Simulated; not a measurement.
An input (plane waves, PAW) for EuCl2 in the fluorite structure that has something wrong with it:

```yaml
crystal:
  lattice:
    - [0.0, 3.5106060111, 3.5106060111]
    - [3.5106060111, 0.0, 3.5106060111]
    - [3.5106060111, 3.5106060111, 0.0]
  atoms:
    - { symbol: Eu, position: [0.0, 0.0, 0.0], spin: 7.0 }
    - { symbol: Cl, position: [0.25, 0.25, 0.25] }
    - { symbol: Cl, position: [0.75, 0.75, 0.75] }
basis:
  ecutwfc: 420
  ecutrho_ratio: 4
kpoints:
  mp_grid: { grid: [6, 6, 6] }
hamiltonian:
  xc: pbe
  hubbard: { sites: [{ species: Eu, l: f, u_eff: 6.0 }] }
scf:
  max_iter: 75
output:
  forces: true
  stress: true
magnetization:
  spin_polarized: true
```

Launched as:
```sh
dft run input.yaml --threads 2 --pin off --max-ram 2662MiB --backend cpu --events-out ev --progress --plain --runs-dir out
```

Problem. What is wrong with it?

Solution. No occupation method. Against the sound input: scf.occupations: {"method": "gaussian", "width": 0.05} → null (the cap on iterations is only a precaution).

What the program printed:

```
Error: YAML parse error: `scf.occupations.method` is required: fixed only where the cell keeps a band gap throughout the run, explicit beside scf.occupations.values (under evaluate: without them), else a smearing such as fermi_dirac (scf.occupations.width is optional; its entry in the input reference gives the default)
```

The input was refused before any iteration. Cost: 0.03 s on 2 threads of Intel(R) Xeon(R) Platinum 8259CL CPU @ 2.50GHz (Skylake/Cascade Lake), on a shared host, peak memory 0.029 GiB. The run before the change (PBE+U (U_eff = 6 eV on Eu 4f), 420 eV, 6×6×6 mesh) gave:

| run | P (GPa) | gap on the mesh (eV) | cell moment (μB) | largest force component (eV/Å) |
| --- | --- | --- | --- | --- |
| sound | 0.0 | 3.84 | 7.00 | 0.000 |

The two runs also differ in their start: the sound one had the moments 7.59, 0.00, 0.00 μB typed, and went on from the state of an earlier run.

This is a trial structure made by placing the elements on a prototype's sites, so it needn't be the stable form.

Of that run: The run wasn't fully tested for a lower electronic state.
